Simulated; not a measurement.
Relaxing Zr₂Ir

These are results of an electronic-structure code, DFT PBE, scalar-relativistic, plane waves, PAW, not measurements. Cutoff 420 eV, Γ-centred k mesh, Gaussian smearing, no spin polarisation in the final step.

Zr₂Ir was placed on the AlB2 structure type (P6/mmm, No. 191), with Ir in place of Al, Zr in place of B, at a guessed volume.

```
CELL_PARAMETERS angstrom
3.98894 0.00000 0.00000
-1.99447 3.45452 0.00000
0.00000 0.00000 4.30699
ATOMIC_POSITIONS crystal
Zr 0.33333 0.66667 0.50000
Zr 0.66667 0.33333 0.50000
Ir 0.00000 0.00000 0.00000
```

Cell and atoms relax at zero pressure; the relaxation can't lower the symmetry of the start. After a coarse first stage the cell is made exact in the group found at 0.06 Å.

Energies over the elements count from the elements' standard structures at the same level, with no empirical corrections.

(1) What does it relax into?

(2) What are its volume, energy, density and gap?

Results:

(1) It keeps P6/mmm (No. 191), but not the shape of the type it started on. Conventional cell: a = 4.702 Å, c = 2.874 Å. Zr is coordinated by 5 Zr at 2.71–2.87 Å and 6 Ir at 3.07 Å; Ir has 2 Ir at 2.87 Å and 12 Zr at 3.07 Å.

Space group P6/mmm (No. 191). a = 4.702 Å, b = 4.702 Å, c = 2.874 Å, α = 90.00°, β = 90.00°, γ = 120.00°
| atom | site | symmetry | x | y | z |
| --- | --- | --- | --- | --- | --- |
| Zr | 2d | -6m2 | 0.3333 | 0.6667 | 0.5000 |
| Ir | 1a | 6/mmm | 0.0000 | 0.0000 | 0.0000 |

(2) The volume per atom is 18.35 Å³ and the density is 11.30 g/cm³. The energy over the elements is -0.15 eV/atom. The gap on the 12×12×16 mesh is 0 eV (a metal).

The final run used a 12×12×16 mesh on its 3-atom cell and 0.10 eV smearing. The k mesh leaves about 4 meV/atom of noise in metals. Spin–orbit coupling is left out. A structure relaxed within its symmetry needn't be a true minimum. The steps took about 50 core-seconds in all.

Cost: 4 runs of about 0.77 core-minutes in all, on Intel Xeon 6975P-C (Granite Rapids) (shared hosts).